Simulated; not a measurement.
# ThPb3 (AuCu3 type): a single-point run

Wanted: a converged single-point run for ThPb3 (AuCu3 type), and a check of what comes out. The structure is shown as the input types it.

Computed with an electronic-structure code (DFT r2SCAN, scalar-relativistic, plane waves, PAW, unless a step's input says otherwise).

2 further runs of the same task are left out: 1 for a known fault of the program, 1 set aside as unsound or not needed.

## 1. Starting point

The structure is cubic, space group Pm-3m (No. 221). The conventional cell has a = 4.894 Å, b = 4.894 Å, c = 4.894 Å, α = 90.00°, β = 90.00°, γ = 90.00°. Th (site symmetry m-3m) is surrounded by 12 Pb at 3.46 Å. Pb (site symmetry 4/mmm) has 4 Th at 3.46 Å and 8 Pb at 3.46 Å as nearest neighbours.

Coordinates:

```cif
data_structure
_symmetry_space_group_name_H-M 'Pm-3m'
_symmetry_Int_Tables_number 221
_cell_length_a 4.8942
_cell_length_b 4.8942
_cell_length_c 4.8942
_cell_angle_alpha 90.000
_cell_angle_beta 90.000
_cell_angle_gamma 90.000
_cell_volume 117.23
loop_
_atom_site_label
_atom_site_type_symbol
_atom_site_symmetry_multiplicity
_atom_site_Wyckoff_symbol
_atom_site_fract_x
_atom_site_fract_y
_atom_site_fract_z
_atom_site_occupancy
Th1 Th 1 a 0.00000 0.00000 0.00000 1
Pb1 Pb 3 c 0.00000 0.50000 0.50000 1
```

## 2. Input and run

input.yaml

```yaml
crystal:
  lattice:
    - [4.8942219803, 0.0, 0.0]
    - [0.0, 4.8942219803, 0.0]
    - [0.0, 0.0, 4.8942219803]
  atoms:
    - { symbol: Th, position: [0.0, 0.0, 0.0] }
    - { symbol: Pb, position: [0.0, 0.5, 0.5] }
    - { symbol: Pb, position: [0.5, 0.5, 0.0] }
    - { symbol: Pb, position: [0.5, 0.0, 0.5] }
basis:
  ecutwfc: 500
  ecutrho_ratio: 4
kpoints:
  mp_grid: { grid: [8, 8, 8] }
hamiltonian:
  xc: r2scan
scf:
  occupations: { method: gaussian, width: 0.05 }
  max_iter: 60
output:
  forces: true
  stress: true
magnetization:
  spin_polarized: true
  initial_magnetization: 40
```

On the command line:

```
dft run input.yaml --threads 4 --pin off --max-ram 6144MiB --backend cpu --events-out ev --progress --plain --runs-dir out
```

Log:

```text
Warning: where an SCF of this run starts from atoms to list the orders of its open shells, Th (site 0, from 0) starts with 0.37 μB on its 5f shell and 1.63 μB on its 6d shell, in the place of the 10.00 μB that the deck gives it: its open shells can hold no more by Hund's first rule. To start from spheres of the given moment, type scf.initial_density.shell_occupations: []
Warning: where an SCF of this run starts from atoms to list the orders of its open shells, Pb (sites 1, 2, 3, from 0) starts with 2.00 μB on its 6p shell, in the place of the 10.00 μB that the deck gives it: its open shells can hold no more by Hund's first rule. To start from spheres of the given moment, type scf.initial_density.shell_occupations: []
Warning: RAYON_NUM_THREADS=4 ignored (pool sized by the plan → 4); use --threads N
Engine: dft, aarch64-unknown-linux-gnu
Pseudopotentials: kind: paw
Pseudopotential: Th, paw, valence charge 12, recommended cutoff 500 eV (meta_gga), Th.paw
Pseudopotential: Pb, paw, valence charge 14, recommended cutoff 500 eV (meta_gga), Pb.paw
Functional definition: r2SCAN
  parameter k0 = 0.174
  parameter k1 = 0.065
  parameter a1 = 4.9479
  exchange = r2scan_x(k0 = k0, k1 = k1, a1 = a1)
  correlation = r2scan_c
Crystal: 4 atoms, lattice volume = 117.233 Å³
Basis set: ecut = 500 eV, 2945 PW (Γ), exchange–correlation on 144×144×144 points (64 copies of the dense FFT grid, shifted against one another)
Bands: 57, of which v1, the nominal top of the filled ones, is band 27 counted from 1 (26 counted from 0)
Symmetry: 48 space group operations
Space group: Pm-3m (ITA 221), of the structure as read, at distance tolerance 4.9e-5 Å
Magnetic group: BNS 221.92 (UNI 1594), of the structure as read, at distance tolerance 4.9e-5 Å
k-points: 35 of 512
Non-local potential: Th, projectors of the file, l = 0: 3, l = 1: 2, l = 2: 2, l = 3: 3
Non-local potential: Pb, projectors of the file, l = 0: 2, l = 1: 2, l = 2: 2, l = 3: 2
PAW form: soft (Blöchl's): semilocal exchange-correlation on the pseudo side does not see the compensation charge
PAW frozen core: Th, regenerated for the run's functional (the file was generated under x = pbe(κ = 0.804, μ = 0.2195149727645171), c = pbe(β = 0.06672455060314922))
PAW frozen core: Pb, regenerated for the run's functional (the file was generated under x = pbe(κ = 0.804, μ = 0.2195149727645171), c = pbe(β = 0.06672455060314922))
PAW one-centre angular grid: Th, 974 points (default); XC on 160 Gauss nodes
PAW one-centre angular grid: Pb, 590 points (default); XC on 160 Gauss nodes
Initial density: superposition of atomic densities (chi_scale 0.1, normalization cell, long waves kept (reshape's long-wave potential 0.00 eV rms))
Starting moments: Σ|m| = 40 μB on 4 of 4 sites
Initial wavefunctions: pseudopotential atomic-orbital guess
Functional: x = r2scan, c = r2scan; τ floored in thin density (d = 2e-4 eV/Å³)
SCF iter   1: F=—  HF=-48653.387818 eV  |F-HF|=—  |Δ(HF+E_count)|=         —  Δρ=3.92e-1 (↑1.63e-1 ↓3.92e-1)  dr2=3.56e2  dr2_τ=3.48e0  dr2_m=5.63e1  M=40.000 μB ∫|m|=40.000 μB  β_m=0.30  ethr=3.10e-3  ⟨swp⟩=15.1  Hψ=28933  notcnv=0  defer=26
Mixer restart at iter 1: flushing history
preconditioner: auto → Kerker (q_TF=auto, 2.398 Å⁻¹)  [metal: Δε(μ)=0.001 eV  Ē_g=n/a eV  σ=0.050 eV  W_gap=0.01  n_scr=26 (ndim 8)  ℏωp=17.0 eV  f_vac=0.000  D(μ)=46.10/eV (n_scr^D=1212)]
spin=Collinear: Kerker preconditioning applied to the charge; magnetization (m = ρ↑ − ρ↓) channel mixes plain (no charge-response kernel on spin).
SCF iter   2: F=—  HF=-48997.043099 eV  |F-HF|=—  |Δ(HF+E_count)|=         —  Δρ=1.19e-1 (↑6.25e-2 ↓1.19e-1)  dr2=1.27e1  dr2_τ=2.83e0  dr2_m=7.34e0  M=3.819 μB ∫|m|=3.826 μB  β_m=0.38  ethr=3.10e-3  ⟨swp⟩=4.6  Hψ=12310  notcnv=0  defer=388
Mixer restart at iter 2: flushing history
SCF iter   3: F=—  HF=-49002.922337 eV  |F-HF|=—  |Δ(HF+E_count)|=    5.88e0  Δρ=7.78e-2 (↑4.47e-2 ↓7.78e-2)  dr2=6.08e0  dr2_τ=1.39e-2  dr2_m=3.19e0  M=2.707 μB ∫|m|=2.709 μB  β_m=0.39  ethr=3.10e-3  ⟨swp⟩=3.6  Hψ=9108  notcnv=0  defer=564  κ⁻¹=1.0e0(r=1)
SCF iter   4: F=—  HF=-49007.206048 eV  |F-HF|=—  |Δ(HF+E_count)|=    4.28e0  Δρ=2.80e-2 (↑1.93e-2 ↓2.80e-2)  dr2=1.83e0  dr2_τ=6.04e-3  dr2_m=3.60e-1  M=1.580 μB ∫|m|=1.590 μB  β_m=0.30  ethr=3.10e-3  ⟨swp⟩=3.4  Hψ=7971  notcnv=0  defer=575  κ⁻¹=2.0e-1(r=2)
SCF iter   5: F=—  HF=-49008.314413 eV  |F-HF|=—  |Δ(HF+E_count)|=    1.11e0  Δρ=1.00e-2 (↑1.00e-2 ↓7.74e-3)  dr2=2.85e-1  dr2_τ=1.69e-3  dr2_m=6.09e-2  M=0.435 μB ∫|m|=0.469 μB  β_m=0.30  ethr=3.10e-3  ⟨swp⟩=3.5  Hψ=7593  notcnv=0  defer=572  κ⁻¹=5.8e-3(r=3)
SCF iter   6: F=—  HF=-49008.370335 eV  |F-HF|=—  |Δ(HF+E_count)|=         —  Δρ=3.96e-3 (↑3.54e-3 ↓3.96e-3)  dr2=6.39e-2  dr2_τ=7.17e-4  dr2_m=7.25e-3  M=0.116 μB ∫|m|=0.171 μB  β_m=0.30  ethr=5.28e-4  ⟨swp⟩=3.0  Hψ=6912  notcnv=0  defer=575
Mixer restart at iter 6: flushing history
SCF iter   7: F=—  HF=-49008.384178 eV  |F-HF|=—  |Δ(HF+E_count)|=   1.38e-2  Δρ=3.09e-3 (↑2.71e-3 ↓3.09e-3)  dr2=4.17e-2  dr2_τ=2.42e-4  dr2_m=3.77e-3  M=0.094 μB ∫|m|=0.149 μB  β_m=0.40  ethr=1.18e-4  ⟨swp⟩=2.0  Hψ=5298  notcnv=0  defer=575  κ⁻¹=1.0e0(r=1)
SCF iter   8: F=—  HF=-49008.396707 eV  |F-HF|=—  |Δ(HF+E_count)|=   1.25e-2  Δρ=8.86e-4 (↑8.48e-4 ↓8.86e-4)  dr2=6.02e-3  dr2_τ=9.49e-6  dr2_m=1.51e-4  M=0.049 μB ∫|m|=0.066 μB  β_m=0.74  ethr=7.71e-5  ⟨swp⟩=2.3  Hψ=6137  notcnv=0  defer=575  κ⁻¹=1.3e-2(r=2)
SCF iter   9: F=—  HF=-49008.399316 eV  |F-HF|=—  |Δ(HF+E_count)|=   2.61e-3  Δρ=6.27e-4 (↑5.09e-4 ↓6.27e-4)  dr2=3.93e-3  dr2_τ=6.07e-6  dr2_m=4.76e-5  M=0.026 μB ∫|m|=0.032 μB  β_m=0.30  ethr=1.11e-5  ⟨swp⟩=1.7  Hψ=4299  notcnv=0  defer=575  κ⁻¹=8.1e-3(r=3)
SCF iter  10: F=—  HF=-49008.400933 eV  |F-HF|=—  |Δ(HF+E_count)|=   1.62e-3  Δρ=6.07e-4 (↑6.07e-4 ↓5.50e-4)  dr2=1.64e-3  dr2_τ=4.96e-6  dr2_m=2.43e-4  M=0.003 μB ∫|m|=0.008 μB  β_m=0.30  ethr=7.29e-6  ⟨swp⟩=2.0  Hψ=4480  notcnv=0  defer=577  κ⁻¹=8.5e-4(r=4)
SCF iter  11: F=—  HF=-49008.401263 eV  |F-HF|=—  |Δ(HF+E_count)|=   3.30e-4  Δρ=1.71e-4 (↑1.71e-4 ↓1.32e-4)  dr2=7.92e-5  dr2_τ=3.31e-6  dr2_m=1.61e-5  M=-0.007 μB ∫|m|=0.011 μB  β_m=0.66  ethr=3.03e-6  ⟨swp⟩=2.3  Hψ=5600  notcnv=0  defer=577  κ⁻¹=1.7e-4(r=5)
SCF iter  12: F=—  HF=-49008.401249 eV  |F-HF|=—  |Δ(HF+E_count)|=   1.41e-5  Δρ=8.34e-5 (↑4.93e-5 ↓8.34e-5)  dr2=8.32e-6  dr2_τ=1.18e-7  dr2_m=2.59e-6  M=-0.008 μB ∫|m|=0.010 μB  β_m=0.98  ethr=1.47e-7  ⟨swp⟩=2.4  Hψ=5216  notcnv=0  defer=577  κ⁻¹=1.5e-4(r=6)
SCF iter  13: F=—  HF=-49008.401348 eV  |F-HF|=—  |Δ(HF+E_count)|=   9.92e-5  Δρ=5.43e-5 (↑3.33e-5 ↓5.43e-5)  dr2=7.15e-6  dr2_τ=8.65e-8  dr2_m=6.69e-7  M=-0.004 μB ∫|m|=0.005 μB  β_m=1.00  ethr=1.54e-8  ⟨swp⟩=2.0  Hψ=5908  notcnv=0  defer=577  κ⁻¹=3.0e-5(r=7)
SCF iter  14: F=—  HF=-49008.401427 eV  |F-HF|=—  |Δ(HF+E_count)|=   7.86e-5  Δρ=2.76e-5 (↑2.38e-5 ↓2.76e-5)  dr2=2.67e-6  dr2_τ=1.99e-8  dr2_m=4.31e-8  M=-0.000 μB ∫|m|=0.001 μB  β_m=1.00  ethr=1.32e-8  ⟨swp⟩=2.0  Hψ=5885  notcnv=0  defer=577  κ⁻¹=9.0e-6(r=8)
SCF iter  15: F=—  HF=-49008.401449 eV  |F-HF|=—  |Δ(HF+E_count)|=   2.18e-5  Δρ=2.03e-5 (↑2.03e-5 ↓1.45e-5)  dr2=1.07e-6  dr2_τ=1.06e-8  dr2_m=7.22e-8  M=0.002 μB ∫|m|=0.002 μB  β_m=0.71  ethr=4.94e-9  ⟨swp⟩=2.0  Hψ=5895  notcnv=0  defer=577  κ⁻¹=1.7e-6(r=8)
SCF iter  16: F=—  HF=-49008.401452 eV  |F-HF|=—  |Δ(HF+E_count)|=   3.31e-6  Δρ=1.49e-5 (↑1.49e-5 ↓1.30e-5)  dr2=4.45e-7  dr2_τ=7.32e-9  dr2_m=5.34e-8  M=0.001 μB ∫|m|=0.001 μB  β_m=0.51  ethr=1.99e-9  ⟨swp⟩=2.0  Hψ=5882  notcnv=0  defer=577  κ⁻¹=6.1e-6(r=8)
SCF iter  17: F=—  HF=-49008.401454 eV  |F-HF|=—  |Δ(HF+E_count)|=   1.52e-6  Δρ=7.66e-6 (↑7.66e-6 ↓4.63e-6)  dr2=9.58e-8  dr2_τ=7.77e-10  dr2_m=1.27e-8  M=0.000 μB ∫|m|=0.000 μB  β_m=0.61  ethr=8.25e-10  ⟨swp⟩=2.0  Hψ=5847  notcnv=0  defer=577  κ⁻¹=1.2e-5(r=8)
SCF iter  18: F=—  HF=-49008.401454 eV  |F-HF|=—  |Δ(HF+E_count)|=   2.15e-8  Δρ=2.72e-6 (↑2.72e-6 ↓2.69e-6)  dr2=6.57e-9  dr2_τ=2.80e-10  dr2_m=5.82e-9  M=-0.000 μB ∫|m|=0.000 μB  β_m=0.50  ethr=1.77e-10  ⟨swp⟩=2.0  Hψ=5874  notcnv=0  defer=577  κ⁻¹=4.3e-6(r=8)
SCF iter  19: F=—  HF=-49008.401454 eV  |F-HF|=—  |Δ(HF+E_count)|=   9.50e-8  Δρ=1.42e-6 (↑1.39e-6 ↓1.42e-6)  dr2=2.93e-9  dr2_τ=3.84e-11  dr2_m=1.26e-9  M=-0.000 μB ∫|m|=0.000 μB  β_m=0.70  ethr=1.22e-11  ⟨swp⟩=2.0  Hψ=5930  notcnv=0  defer=577  κ⁻¹=6.5e-6(r=8)
SCF iter  20: F=—  HF=-49008.401454 eV  |F-HF|=—  |Δ(HF+E_count)|=   3.05e-8  Δρ=6.46e-7 (↑6.46e-7 ↓5.99e-7)  dr2=1.26e-9  dr2_τ=1.34e-11  dr2_m=6.74e-11  M=-0.000 μB ∫|m|=0.000 μB  β_m=0.30  ethr=5.42e-12  ⟨swp⟩=2.0  Hψ=5908  notcnv=0  defer=577  κ⁻¹=1.9e-4(r=8)
SCF iter  21: F=—  HF=-49008.401454 eV  |F-HF|=—  |Δ(HF+E_count)|=   9.03e-9  Δρ=6.20e-7 (↑6.20e-7 ↓4.87e-7)  dr2=1.04e-9  dr2_τ=7.14e-12  dr2_m=1.32e-10  M=-0.000 μB ∫|m|=0.000 μB  β_m=0.30  ethr=2.34e-12  ⟨swp⟩=1.0  Hψ=10152  notcnv=0  κ⁻¹=1.2e-5(r=8)
SCF iter  22: F=-49008.401454 eV  HF=-49008.401454 eV  |F-HF|=2.33e-10  |Δ(HF+E_count)|=   2.10e-9  Δρ=3.01e-7 (↑3.01e-7 ↓2.53e-7)  dr2=2.20e-10  dr2_τ=2.22e-12  dr2_m=3.89e-11  M=-0.000 μB ∫|m|=0.000 μB  ethr=1.92e-12  ⟨swp⟩=3.0  Hψ=6519  notcnv=0
SCF 1 converged in 22 iterations: F = -49008.401454 eV  dr2 = 2.20e-10
WARN: the starting moments were not kept: the SCF closed with an absolute magnetisation of 2.2e-5 μB, where they sum to 40 μB in size (4 sites). That is at most 0.1 of that sum. Measured as dr2_m measures the in/out step, that magnetisation stands 1.7e-11 eV from none, at or under the dr2_threshold of 1.0e-7 eV: it is no larger than a step whose dr2_m would equal this threshold. The system may hold no moment; this SCF shows only that its start led to no more than that. To try another start: raise the starting moments (crystal.atoms[].spin, magnetization.per_species, magnetization.initial_magnetization, or on a non-collinear deck that types none of these the spinor_matrix: blocks that start its atoms; where the total moment is fixed, keep their sum and leave initial_magnetization as it is; typed ones take the place of any that the run laid by itself, positive ones on a crystal's lanthanoids without a Hubbard term where scf.initial_density.shell_occupations: [] is typed) or, if the notice of its spin-set hold's release reads "site moments contracting" or "site moments show no strong build", lengthen the hold (scf.mixing.spin_hold: { on: { confirm: 4 } }). Each may lead to a state that holds a moment. A second SCF, from the converged charge density, with the starting moments and any scf.initial_density.shell_occupations laid on it anew, would have followed, and was not run: the deck does not ask for one (magnetization.retry_lost_moments is false, the default). To let it run, set magnetization.retry_lost_moments: true and run the deck again, where that key's refused combinations let it; where memory then withholds it, that run's warning says so.
this state was not tested for a lower state beside it, because the mixer in use, unlike msr1, does not test its closes by its own steps (another_mixer; see scf.mixing.algorithm and scf.lower_state_search)
SCF converged after 22 iterations
Magnetization: -0.0000 μB (27.0000 up, 27.0000 down)
Absolute magnetization: 0.0000 μB (∫|ρ↑−ρ↓|, with the PAW one-centre terms)
Spin contamination: 0.0000 ħ² per cell (⟨S²⟩ above its minimum at these occupations)
Per-site moments (μB) at R_I (Å): [(-6.595246894240729e-6, 1.4275542397472334), (5.102117269949129e-7, 1.4275542397472334), (5.102117269339198e-7, 1.4275542397472334), (5.10211727148716e-7, 1.4275542397472334)]
Free energy (F): -49008.401454 eV
Harris-Foulkes:  -49008.401454 eV  (|F-HF|=2.33e-10)
Internal energy: -49008.397067 eV  (E = F + TS)
E sigma→0 (E₀):  -49008.399260 eV
Entropy (-TS):   -0.004387 eV (-1.097 meV/atom)
Fermi energy:    13.095667 eV
--- Per-component energies (eV) ---
  E_band       = -87.658078
  E_kinetic    = 1095.178287
  E_local      = -3299.891421  (includes V_loc(G=0)·N_el)
  E_nonlocal   = 1209.424775
  E_hartree    = 1290.686319
  E_xc         = -994.805762
  E_vxc        = -628.309446  (∫ρ·V_xc dr)
  E_paw        = -43385.176277  (= ΣΔE_a)
  E_vpaw       = -1087.438391  (= ΣTr[D̂ρ^β])
  E_aug_tail   = 0.000058  (compensation charges beyond the density's cutoff)
  E_vtau       = 42.005129  (kinetic-family band-sum trace: ∫τ·v_τ [+ j·A + Jᵃ·Aᵃ] dr)
  E_ewald      = -4926.857352
  E_core_change = 3.044306  (= ΣΔE_core)
  E_smearing   = -0.004387  (= −TS)
  E_closure    = -0.000000  (closes the sum)
  Σ components = -49008.401454   (vs F -49008.401454, Δ=0.00e0)
--- Forces (eV/Å), atoms counted from 1 ---
  atom   1  Th    -0.00000000     0.00000000     0.00000000
  atom   2  Pb     0.00000000     0.00000000    -0.00000000
  atom   3  Pb     0.00000000     0.00000000    -0.00000000
  atom   4  Pb    -0.00000000    -0.00000000    -0.00000000
  max |Σ_I F_I| component: 6.53e-29 eV/Å
--- Stress (GPa, compression-positive) ---
        0.002252      -0.000000      -0.000000
       -0.000000       0.002252       0.000000
       -0.000000       0.000000       0.002252
  P = ⅓ Tr σ = 0.0023 GPa (0.023 kbar)
```

Wall time 29 s (4 threads of Arm Neoverse V2, shared host); peak memory 0.95 GiB.

## 3. A second look at the input

This run ends as converged, with warnings (given moment on shells, seeded moment not kept, stability check not made). Its log warns: «where an SCF of this run starts from atoms to list the orders of its open shells, Th (site 0, from 0) starts with 0.37 μB on its 5f shell and 1.63 μB on its 6d shell ...»

In the input, magnetization.spin_polarized is true; magnetization.initial_magnetization is 40. The risk: unrealistic starting moment. The run ends with a total moment of 0.00 μB. The run converged, but that does not make its result sound.

Run again and compare: delete magnetization.spin_polarized and magnetization.initial_magnetization (the default then holds).

## 4. A check with that setting changed

Other changes include scf.max_iter, output requests.

Changes to input.yaml since step 2:

```diff
@@ -19,3 +19,2 @@
   occupations: { method: gaussian, width: 0.05 }
-  max_iter: 60
 output:
@@ -23,4 +22,2 @@
   stress: true
-magnetization:
-  spin_polarized: true
-  initial_magnetization: 40
+  eigenvalues: true
```

On the command line:

```
dft run input.yaml --threads 4 --pin off --max-ram 6144MiB --backend cpu --events-out ev --progress --plain --runs-dir out
```

From the output:

```text
[...]
Basis set: ecut = 500 eV, 2945 PW (Γ), exchange–correlation on 144×144×144 points (64 copies of the dense FFT grid, shifted against one another)
[...]
k-points: 35 of 512
[...]
SCF iter   1: F=—  HF=-49008.436875 eV  |F-HF|=—  |Δ(HF+E_count)|=         —  Δρ=1.20e-2  dr2=4.47e-1  dr2_τ=2.20e-2  ethr=1.77e-3  ⟨swp⟩=6.3  Hψ=4997  notcnv=0  defer=2
preconditioner: auto → Kerker (q_TF=auto, 2.398 Å⁻¹)  [metal: Δε(μ)=0.006 eV  Ē_g=15.585 eV  σ=0.050 eV  W_gap=0.07  n_scr=26 (ndim 8)  ℏωp=24.7 eV  f_vac=0.000  D(μ)=2.54/eV (n_scr^D=18)]
SCF iter   2: F=—  HF=-49008.418549 eV  |F-HF|=—  |Δ(HF+E_count)|=   1.83e-2  Δρ=5.60e-3  dr2=1.14e-1  dr2_τ=4.28e-3  ethr=8.27e-4  ⟨swp⟩=3.3  Hψ=2070  notcnv=0  defer=41
[...]
SCF iter   7: F=—  HF=-49008.401453 eV  |F-HF|=—  |Δ(HF+E_count)|=   7.34e-6  Δρ=2.19e-5  dr2=1.09e-6  dr2_τ=1.06e-8  ethr=1.11e-8  ⟨swp⟩=2.0  Hψ=2026  notcnv=0  defer=37
SCF iter   8: F=-49008.401454 eV  HF=-49008.401454 eV  |F-HF|=1.48e-8  |Δ(HF+E_count)|=   9.78e-7  Δρ=5.80e-6  dr2=3.90e-8  dr2_τ=5.00e-10  ethr=1.85e-10  ⟨swp⟩=11.1  Hψ=7395  notcnv=0
[...]
SCF converged after 8 iterations
Free energy (F): -49008.401454 eV
[...]
E sigma→0 (E₀):  -49008.399260 eV
[...]
Fermi energy:    13.095678 eV
[...]
  P = ⅓ Tr σ = 0.0020 GPa (0.020 kbar)
[...]
```

Run time: 5 s. Hardware: 4 threads of Arm Neoverse V2, shared host; peak memory 0.7 GiB.

```tsv
run	ending	energy change	pressure (GPa)	gap (eV)	force (eV/Å)	cycles	time
first try	converged	0.0 meV/atom	0.0	0.00	0.00	22	29 s
second try	converged	0	0.0	0.00	0.00	8	5 s
```

## 5. Results

| quantity | value |
| --- | --- |
| first try | converged, 22 SCF cycles |
| setting under test | spin_polarized true, initial_magnetization 40 |
| second try | converged, 8 SCF cycles |
| energy (zero set by the potentials) | -49008.4015 eV |
| pressure | 0.00 GPa |
| gap on the mesh | none (metal on this mesh) |
| largest force | 0.000 eV/Å |

What this shows: Both runs end at the same energy: the doubtful setting did not spoil the result here, but it cost 22 cycles against 8.
